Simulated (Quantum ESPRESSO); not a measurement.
# Terminations of C(111) and their dipole steps, part 4 of 9

Wanted: dipole steps of C(111) along a row of terminations.

Quantum ESPRESSO 7.5; plane-wave DFT, PBE, GBRV ultrasoft pseudopotentials.

So far. Step 4 (Relaxing the ions, F on top): The relaxation lowers the energy by 1 meV an atom. On the free atoms the largest force ends at 0.022 eV/Å. Step 5 (Ground state, F on top): Inside the slab this potential holds the local part of the pseudopotentials, which can be repulsive at the nuclei; only its value in the vacuum has a meaning of its own.

## Step 6: Relaxing the ions, Cl on top

System of this step: C(111), 5 bilayers, H below, Cl above. The cell holds 12 atoms: 1 H, 10 C and 1 Cl. Cell: a = 2.524 Å, b = 2.524 Å, c = 27.630 Å, α = 90.0°, β = 90.0°, γ = 120.0°. It derives from C. Vacuum lies along c.

Contents of Cl.relax.in:

```
&control
  prefix = 'Cl.relax'
  outdir = './out'
  pseudo_dir = './pseudo'
  nstep = 40
  forc_conv_thr = 0.001
  calculation = 'relax'
/
&system
  ibrav = 0
  nat = 12
  ntyp = 3
  ecutwfc = 40
  ecutrho = 200
  occupations = 'smearing'
  smearing = 'fd'
  degauss = 0.002
  assume_isolated = 'esm'
  esm_bc = 'bc1'
  nbnd = 28
/
&electrons
  conv_thr = 1e-07
  mixing_beta = 0.4
  electron_maxstep = 120
  mixing_mode = 'plain'
/
&ions
/
ATOMIC_SPECIES
  H   1.0080  h_pbe_v1.4.uspp.F.UPF
  C   12.0110  c_pbe_v1.2.uspp.F.UPF
  Cl  35.4500  cl_pbe_v1.4.uspp.F.UPF
CELL_PARAMETERS angstrom
  2.52437120883597 0.00000000000000 0.00000000000000
  -1.26218560441799 2.18616959543399 0.00000000000000
  0.00000000000000 0.00000000000000 27.62984695927960
ATOMIC_POSITIONS crystal
  H   0.000000000000 0.000000000000 -0.210458041560
  C   0.000000000000 0.000000000000 -0.170646022274
  C   0.333333333333 0.666666666667 -0.151996439596
  C   0.333333333333 0.666666666667 -0.096047691561
  C   0.666666666667 0.333333333333 -0.077398108883
  C   0.666666666667 0.333333333333 -0.021449360849 0 0 0
  C   0.000000000000 0.000000000000 -0.002799778171 0 0 0
  C   0.000000000000 0.000000000000 0.053148969864
  C   0.333333333333 0.666666666667 0.071798552542
  C   0.333333333333 0.666666666667 0.127747300576
  C   0.666666666667 0.333333333333 0.146396883255
  Cl  0.666666666667 0.333333333333 0.210458041560
K_POINTS automatic
  9 9 1 0 0 0
```

Launch:

```sh
OMP_NUM_THREADS=1 mpirun -n 4 pw.x -nk 4 -in Cl.relax.in > Cl.relax.out
```

Output:

```text
[banner, memory and clock lines left out]
Program PWSCF v.7.5 starts

          URL

     Message from routine setup:
     using ibrav=0 with symmetry is DISCOURAGED, use correct ibrav instead

     G-vector sticks info

     bravais-lattice index     =            0
     lattice parameter (alat)  =       4.7704  a.u.
     unit-cell volume          =    1028.9924 (a.u.)^3
     number of atoms/cell      =           12
     number of atomic types    =            3
     number of electrons       =        48.00
     number of Kohn-Sham states=           28
     kinetic-energy cutoff     =      40.0000  Ry
     charge density cutoff     =     200.0000  Ry
     scf convergence threshold =      1.0E-07
     mixing beta               =       0.4000
     number of iterations used =            8  plain     mixing
     energy convergence thresh.=      1.0E-04
     force convergence thresh. =      1.0E-03
     Exchange-correlation=  SLA  PW   PBX  PBC
                           (   1   4   3   4   0   0   0)
     nstep                     =           40

     Effective Screening Medium Method
     Boundary Conditions: Vacuum-Slab-Vacuum
     total charge in unit cell        =   0.0000
     grid points for fit at edges     =        4

     celldm(1)=   4.770370  celldm(2)=   0.000000  celldm(3)=   0.000000
     celldm(4)=   0.000000  celldm(5)=   0.000000  celldm(6)=   0.000000

     crystal axes: (cart. coord. in units of alat)
               a(1) = (   1.000000   0.000000   0.000000 )
               a(2) = (  -0.500000   0.866025   0.000000 )
               a(3) = (   0.000000   0.000000  10.945239 )

     reciprocal axes: (cart. coord. in units 2 pi/alat)
               b(1) = (  1.000000  0.577350 -0.000000 )
               b(2) = (  0.000000  1.154701  0.000000 )
               b(3) = (  0.000000 -0.000000  0.091364 )

     PseudoPot. # 1 for H  read from file:
     ./pseudo/h_pbe_v1.4.uspp.F.UPF
     Pseudo is Ultrasoft, Zval =  1.0
     Generated by new atomic code, or converted to UPF format
     Using radial grid of  615 points,  2 beta functions with:
                l(1) =   0
                l(2) =   0
     Q(r) pseudized with  8 coefficients,  rinner =    0.700

     PseudoPot. # 2 for C  read from file:
     ./pseudo/c_pbe_v1.2.uspp.F.UPF
     Pseudo is Ultrasoft + core correction, Zval =  4.0
     Generated by new atomic code, or converted to UPF format
     Using radial grid of  721 points,  4 beta functions with:
                l(1) =   0
                l(2) =   0
                l(3) =   1
                l(4) =   1
     Q(r) pseudized with  8 coefficients,  rinner =    1.100   1.100   1.100

     PseudoPot. # 3 for Cl read from file:
     ./pseudo/cl_pbe_v1.4.uspp.F.UPF
     Pseudo is Ultrasoft + core correction, Zval =  7.0
     Generated by new atomic code, or converted to UPF format
     Using radial grid of  909 points,  6 beta functions with:
                l(1) =   0
                l(2) =   0
                l(3) =   1
                l(4) =   1
                l(5) =   2
                l(6) =   2
     Q(r) pseudized with  8 coefficients,  rinner =    1.300   1.300   1.300
                                                       1.300   1.300

     atomic species   valence    mass     pseudopotential
     H                 1.00     1.00800     H ( 1.00)
     C                 4.00    12.01100     C ( 1.00)
     Cl                7.00    35.45000     Cl( 1.00)

      6 Sym. Ops. (no inversion) found

   Cartesian axes

     site n.     atom                  positions (alat units)
         1        H      tau(   1) = (   0.0000000   0.0000000  -2.3035136  )
         2        C      tau(   2) = (   0.0000000   0.0000000  -1.8677615  )
         3        C      tau(   3) = (  -0.0000000   0.5773503  -1.6636374  )
         4        C      tau(   4) = (  -0.0000000   0.5773503  -1.0512650  )
         5        C      tau(   5) = (   0.5000000   0.2886751  -0.8471408  )
         6        C      tau(   6) = (   0.5000000   0.2886751  -0.2347684  )
         7        C      tau(   7) = (   0.0000000   0.0000000  -0.0306442  )
         8        C      tau(   8) = (   0.0000000   0.0000000   0.5817282  )
         9        C      tau(   9) = (  -0.0000000   0.5773503   0.7858523  )
        10        C      tau(  10) = (  -0.0000000   0.5773503   1.3982248  )
        11        C      tau(  11) = (   0.5000000   0.2886751   1.6023489  )
        12        Cl     tau(  12) = (   0.5000000   0.2886751   2.3035136  )

     number of k points=    12  Fermi-Dirac smearing, width (Ry)=  0.0020
                       cart. coord. in units 2pi/alat
        k(    1) = (   0.0000000   0.0000000   0.0000000), wk =   0.0246914
        k(    2) = (   0.0000000   0.1283001   0.0000000), wk =   0.1481481
        k(    3) = (   0.0000000   0.2566001   0.0000000), wk =   0.1481481
        k(    4) = (   0.0000000   0.3849002   0.0000000), wk =   0.1481481
        k(    5) = (   0.0000000   0.5132002   0.0000000), wk =   0.1481481
        k(    6) = (   0.1111111   0.1924501   0.0000000), wk =   0.1481481
        k(    7) = (   0.1111111   0.3207501   0.0000000), wk =   0.2962963
        k(    8) = (   0.1111111   0.4490502   0.0000000), wk =   0.2962963
        k(    9) = (   0.1111111   0.5773503   0.0000000), wk =   0.1481481
        k(   10) = (   0.2222222   0.3849002   0.0000000), wk =   0.1481481
        k(   11) = (   0.2222222   0.5132002   0.0000000), wk =   0.2962963
        k(   12) = (   0.3333333   0.5773503   0.0000000), wk =   0.0493827

     Dense  grid:    49279 G-vectors     FFT dimensions: (  24,  24, 240)

     Smooth grid:    35383 G-vectors     FFT dimensions: (  20,  20, 216)

     Initial potential from superposition of free atoms

     starting charge      47.9996, renormalised to      48.0000

     negative rho (up, down):  1.381E-02 0.000E+00
     Starting wfcs are   45 randomized atomic wfcs

     per-process dynamical memory:    50.3 Mb

     Self-consistent Calculation

     iteration #  1     ecut=    40.00 Ry     beta= 0.40
     Davidson diagonalization with overlap
     ethr =  1.00E-02,  avg # of iterations =  4.2

     Threshold (ethr) on eigenvalues was too large:
     Diagonalizing with lowered threshold

     Davidson diagonalization with overlap
     ethr =  9.97E-04,  avg # of iterations =  5.0

     negative rho (up, down):  1.384E-02 0.000E+00

     total energy              =    -149.05242936 Ry
     estimated scf accuracy    <       0.66882707 Ry

     iteration #  2     ecut=    40.00 Ry     beta= 0.40
     Davidson diagonalization with overlap
[...]
Davidson diagonalization with overlap
     ethr =  2.07E-10,  avg # of iterations =  1.0

     negative rho (up, down):  1.348E-02 0.000E+00

     total energy              =    -149.08748048 Ry
     estimated scf accuracy    <       0.00000008 Ry

     iteration # 12     ecut=    40.00 Ry     beta= 0.40
     Davidson diagonalization with overlap
     ethr =  1.58E-10,  avg # of iterations =  5.4

     negative rho (up, down):  1.348E-02 0.000E+00

     End of self-consistent calculation

          k = 0.0000 0.0000 0.0000 (  4425 PWs)   bands (ev):

   -26.4626 -25.8219 -24.9785 -23.8292 -22.4233 -21.1683 -17.4785 -15.5261
   -13.2692 -10.8948  -8.4810  -7.8946  -7.8946  -7.3888  -7.3888  -6.8079
    -6.8079  -6.2354  -6.0844  -6.0844  -5.3113  -5.3113  -2.1523  -1.8412
    -1.7223  -1.7223  -0.5700   0.0283

          k = 0.0000 0.1283 0.0000 (  4389 PWs)   bands (ev):

   -26.1611 -25.5219 -24.6814 -23.5362 -22.1364 -20.8928 -17.2084 -15.2778
   -13.0619 -10.7644  -9.3211  -8.7915  -8.5258  -8.5081  -8.0731  -7.9794
    -7.3740  -7.3345  -6.6320  -6.5465  -6.2608  -5.7387  -3.3669  -2.0526
    -1.7298  -1.5734  -0.2112   0.2866

          k = 0.0000 0.2566 0.0000 (  4360 PWs)   bands (ev):

   -25.2637 -24.6305 -23.8016 -22.6720 -21.2935 -20.0817 -16.4556 -14.6123
   -12.6641 -12.1661 -11.7169 -10.9863 -10.3994 -10.0212  -9.7054  -9.1217
    -9.0678  -8.4762  -8.4123  -7.5522  -6.8899  -6.6978  -6.0706  -2.8515
    -1.4816  -0.7762   0.0723   0.8103

          k = 0.0000 0.3849 0.0000 (  4390 PWs)   bands (ev):

   -23.8015 -23.1854 -22.3900 -21.3057 -19.9854 -18.8187 -15.9832 -15.4874
   -14.6939 -13.9255 -13.6050 -12.6091 -12.2111 -11.1966 -10.7033 -10.4146
   -10.1036  -9.3655  -9.3542  -8.4721  -8.4176  -7.5945  -7.5891  -3.6280
    -1.1549  -0.2558   0.3425   0.7637

          k = 0.0000 0.5132 0.0000 (  4416 PWs)   bands (ev):

   -21.9177 -21.3738 -20.7294 -19.9153 -19.0114 -18.0240 -17.8582 -17.0390
   -16.7370 -15.9387 -14.7482 -13.1106 -12.1964 -11.5869 -11.2463 -11.0507
   -10.6407 -10.4061  -9.8918  -9.1825  -8.9858  -8.1460  -8.0991  -4.0724
    -0.7512  -0.0344   0.1754   0.9366

          k = 0.1111 0.1925 0.0000 (  4361 PWs)   bands (ev):

   -25.5615 -24.9260 -24.0927 -22.9572 -21.5708 -20.3489 -16.6929 -14.8131
   -12.7031 -10.9967 -10.7228 -10.5819 -10.1563  -9.6796  -9.2198  -9.0957
    -8.4583  -8.3570  -8.0317  -7.4553  -7.2190  -6.2789  -5.1030  -3.0183
    -1.4547  -1.0018   0.5046   0.9375

          k = 0.1111 0.3208 0.0000 (  4384 PWs)   bands (ev):

   -24.3799 -23.7552 -22.9427 -21.8352 -20.4850 -19.3007 -15.8744 -14.3516
   -13.6050 -13.2031 -12.5349 -12.2539 -11.5547 -11.2175 -10.7666 -10.1890
   -10.1061  -9.7174  -9.2336  -8.5902  -8.2222  -7.4866  -6.9698  -4.3106
    -1.0183   0.0421   0.7023   1.6795

          k = 0.1111 0.4491 0.0000 (  4403 PWs)   bands (ev):

   -22.6788 -22.0878 -21.3417 -20.3286 -19.1082 -17.9836 -16.8392 -16.4494
   -15.7707 -14.7078 -13.7210 -13.3643 -12.2707 -11.9908 -11.5256 -11.1803
   -10.8853 -10.5770 -10.0095  -9.6367  -8.9868  -8.7482  -7.8985  -5.1713
    -0.5501   0.5008   1.3111   1.7836

          k = 0.1111 0.5774 0.0000 (  4430 PWs)   bands (ev):

   -21.1073 -20.6099 -20.2627 -19.7472 -18.9694 -17.9951 -17.9185 -17.0025
   -16.7204 -15.8021 -15.5914 -12.8542 -12.3024 -12.1790 -11.7454 -11.4708
   -11.0515 -10.9524 -10.5425  -9.8492  -9.5077  -8.7966  -8.4372  -5.4637
    -0.2660   0.6962   1.3053   1.6240

          k = 0.2222 0.3849 0.0000 (  4395 PWs)   bands (ev):

   -22.9494 -22.3476 -21.5797 -20.5325 -19.2590 -18.0982 -15.9719 -15.3476
   -14.8594 -14.2026 -13.5887 -13.2471 -12.8662 -12.3901 -11.8136 -11.6681
   -11.1276 -10.7769 -10.3766 -10.0418  -9.2318  -8.5269  -7.8536  -6.4136
    -0.3966   1.0956   1.5447   1.9317

          k = 0.2222 0.5132 0.0000 (  4424 PWs)   bands (ev):

   -21.1591 -20.6243 -20.0077 -19.2437 -18.4407 -17.3512 -17.1646 -16.6291
   -16.3469 -15.7500 -14.9505 -13.8843 -13.4975 -12.9883 -12.6282 -12.1188
   -11.5181 -11.1413 -10.7116 -10.3203  -9.7650  -9.4039  -8.8764  -7.5714
     0.0311   1.1113   1.9175   2.2353

          k = 0.3333 0.5774 0.0000 (  4383 PWs)   bands (ev):

   -20.2274 -19.2894 -19.1576 -18.9399 -18.6668 -17.3214 -16.7938 -16.5939
   -16.5379 -16.2014 -15.7797 -14.5764 -13.9995 -13.6760 -13.5151 -13.1442
   -11.3661 -10.8204 -10.3682 -10.0775  -9.9436  -9.7731  -9.5843  -9.1414
     0.2477   1.4470   1.8514   2.0127

     the Fermi energy is    -1.8171 ev

!    total energy              =    -149.08748051 Ry
     estimated scf accuracy    <          9.1E-10 Ry
     smearing contrib. (-TS)   =      -0.00009267 Ry
     internal energy E=F+TS    =    -149.08738783 Ry

     The total energy is F=E-TS. E is the sum of the following terms:
     one-electron contribution =   11516.95906743 Ry
     hartree contribution      =   -5754.62653575 Ry
     xc contribution           =     -47.14767732 Ry
     ewald contribution        =   -5864.27224220 Ry

     convergence has been achieved in  12 iterations

     negative rho (up, down):  1.348E-02 0.000E+00

     Forces acting on atoms (cartesian axes, Ry/au):

     atom    1 type  1   force =     0.00000000    0.00000000    0.00015686
     atom    2 type  2   force =     0.00000000   -0.00000000    0.00088368
     atom    3 type  2   force =     0.00000000    0.00000000    0.00014429
     atom    4 type  2   force =     0.00000000    0.00000000    0.00015148
     atom    5 type  2   force =     0.00000000    0.00000000    0.00017837
     atom    6 type  2   force =     0.00000000    0.00000000   -0.00097945
     atom    7 type  2   force =     0.00000000   -0.00000000   -0.00025376
     atom    8 type  2   force =     0.00000000    0.00000000    0.00001538
     atom    9 type  2   force =     0.00000000    0.00000000    0.00002398
     atom   10 type  2   force =     0.00000000    0.00000000    0.00007658
     atom   11 type  2   force =     0.00000000    0.00000000   -0.00034433
     atom   12 type  3   force =     0.00000000    0.00000000   -0.00017841

     Total force =     0.001019     Total SCF correction =     0.000132
     SCF correction compared to forces is large: reduce conv_thr to get better values
     Energy error            =      7.7E-06 Ry
     Gradient error          =      8.8E-04 Ry/Bohr

     bfgs converged in   5 scf cycles and   4 bfgs steps
     (criteria: energy <  1.0E-04 Ry, force <  1.0E-03 Ry/Bohr)

     End of BFGS Geometry Optimization

     Final energy             =    -149.0874805051 Ry

     File ./out/Cl.relax.bfgs deleted, as requested
Begin final coordinates

ATOMIC_POSITIONS (crystal)
H               -0.0000000000       -0.0000000000       -0.2103636269
C                0.0000000000        0.0000000000       -0.1701093775
C                0.3333333333        0.6666666667       -0.1524199694
C                0.3333333333        0.6666666667       -0.0961576989
C                0.6666666667        0.3333333333       -0.0775106169
C                0.6666666667        0.3333333333       -0.0214493608    0   0   0
C                0.0000000000        0.0000000000       -0.0027997782    0   0   0
C                0.0000000000        0.0000000000        0.0532338453
C                0.3333333333        0.6666666667        0.0718525407
C                0.3333333333        0.6666666667        0.1281280606
C                0.6666666667        0.3333333333        0.1462248513
Cl               0.6666666667        0.3333333333        0.2102041107
End final coordinates

     XML data file, charge density, pseudopotentials, collected wavefunctions

                                        0.00s GPU  (    2959 calls)

Note: The following floating-point exceptions are signalling: IEEE_DIVIDE_BY_ZERO IEEE_UNDERFLOW_FLAG
Note: The following floating-point exceptions are signalling: IEEE_DIVIDE_BY_ZERO IEEE_UNDERFLOW_FLAG
Note: The following floating-point exceptions are signalling: IEEE_DIVIDE_BY_ZERO IEEE_UNDERFLOW_FLAG
Note: The following floating-point exceptions are signalling: IEEE_DIVIDE_BY_ZERO IEEE_UNDERFLOW_FLAG
```

The job ended after 1.7 min (4 MPI ranks of Arm Neoverse V1, shared host; peak memory 0.43 GiB).

Step by step:

```csv
step,energy less that of the first step (eV),largest force (eV/Å)
1,0.0000,1.1435
2,-0.0100,0.8009
3,-0.0173,0.0701
4,-0.0176,0.0315
5,-0.0177,0.0227
```

The atoms that moved most (Å):

```csv
atom,dx,dy,dz,length
C2,0.000,0.000,0.015,0.015
C3,0.000,0.000,-0.012,0.012
C10,0.000,0.000,0.011,0.011
Cl12,0.000,0.000,-0.007,0.007
```

The relaxation lowers the energy by 1 meV an atom. On the free atoms the largest force ends at 0.023 eV/Å.

This step gave:

```
free energy                                                    : -2028.4385 eV
energy at zero smearing                                        : -2028.4379 eV
Fermi energy                                                   : -1.817 eV
vacuum line at the lower end of the cell, over the Fermi level : 1.542 eV
vacuum line at the upper end of the cell, over the Fermi level : 2.092 eV
```

The potential energy, planar mean oscillates, so the rows of the table below give means over windows of 2.07 Å about each position, cut where the curve ends. Its maxima inside the range that stand out by 2 % of the span (Å: eV): -3.5: -4.40, -1.4: -4.62, 0.7: -4.84, 2.8: -4.99, 4.8: -4.06. Its minima: -4.5: -23.4, -2.4: -23.1, -0.3: -23.4, 1.7: -23.6, 3.8: -24.1, 5.8: -28.4.

Electrostatic potential energy of an electron; zero at the Fermi level. The potential energy, planar mean by z; means over each step:

```csv
z (Å),"potential energy, planar mean (eV)"
-12.78,1.54
-10.71,1.51
-8.63,1.33
-6.56,-0.599
-4.49,-13.5
-2.42,-13.9
-0.35,-14.2
1.72,-14.3
3.79,-14.4
5.86,-13.1
7.93,1.73
10.00,2.08
12.07,2.09
```

(Part 4 of 9 ends here.)

[Logs are printed without paths, hosts, clocks, repeated set-up lines and the standing remarks that a program may print on its own settings, such as how far it seeks lower states.]

[Hosts, paths, dates, database ids (printed as entryN), source tags and the programs' standing remarks are cut or masked in the printed files.]

[Maps of the electrostatic potential energy from the unnamed code leave out the sawtooth potential of an applied field or a dipole correction, so their vacuum need not be flat; planar profiles and work functions include it.]
